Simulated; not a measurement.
# Li started on a Si site next to a N vacancy in β-Si3N4, 41 atoms, charge 0 (first site at 0.232, 0.406, 0.417 in fractions of the cell)

All numbers come from an electronic-structure code (PAW, plane waves, no spin–orbit coupling) at the single k point (¼, ¼, ¼) without its symmetry partners. The atoms were relaxed with PBEsol in a fixed cell; other functionals are single points on those atoms unless said otherwise. The valence top and gap of the host come from its small cell on a dense mesh, with the band extrema sought between the mesh points, lined up by the mean potential, PBEsol gap 4.19 eV, HSE06 gap 5.76 eV, r²SCAN gap 4.98 eV.

Cell: a = 7.625 Å, b = 7.625 Å, c = 8.731 Å, α = 90.00°, β = 90.00°, γ = 120.00°.

Nearest atoms after relaxation, from the placed atom (for vacancies from the middle of the vacant sites): N at 1.84 Å, N at 1.84 Å, N at 1.96 Å, Si at 2.89 Å, Si at 2.89 Å, Si at 2.98 Å, Si at 2.98 Å, Si at 3.06 Å.

Chemical potentials μ are those of reference phases of the elements at zero temperature by the same functional (the usual solids, diamond for C, grey Sn, and the molecules H2, N2, O2, F2, Cl2, Br2 and S8).

| functional | E(defect) − E(host) − Σ nμ + q·E_VBM (eV) | monopole (eV) | alignment (eV) | formation energy at E_F = VBM (eV) | moment (μB) | wall time, shared host |
| --- | --- | --- | --- | --- | --- | --- |
| PBEsol | 5.82 | 0.00 | 0.00 | 5.82 | 0 (no spin) | 61 s on NVIDIA H100 (relaxation) |
| HSE06 | 5.83 | 0.00 | 0.00 | 5.83 | 0 (no spin) | 36 s on NVIDIA H100 |
| r²SCAN | 6.07 | 0.00 | 0.00 | 6.07 | 0 (no spin) | 15 s on NVIDIA H100 |

HSE06 one-electron levels near the gap (the ten most localised at most), from the host's valence top:

```csv
level (eV),spin,filling,atoms sharing it,element of the atom with most weight
-0.22,both,2.00,7.8,N
4.93,both,0.00,8.7,Si
5.52,both,0.00,14.0,spread
5.94,both,0.00,22.8,spread
```

r²SCAN one-electron levels near the gap (the ten most localised at most), from the host's valence top:

```csv
level (eV),spin,filling,atoms sharing it,element of the atom with most weight
-0.22,both,2.00,7.9,N
4.01,both,0.00,8.6,Si
4.61,both,0.00,13.5,spread
5.09,both,0.00,22.4,spread
5.20,both,0.00,19.8,spread
```

All elements are taken at their own reference at once; growth conditions shift these energies, within the limits that competing phases set.

One k point and a cell of this size can leave errors of several tenths of an eV in such numbers.
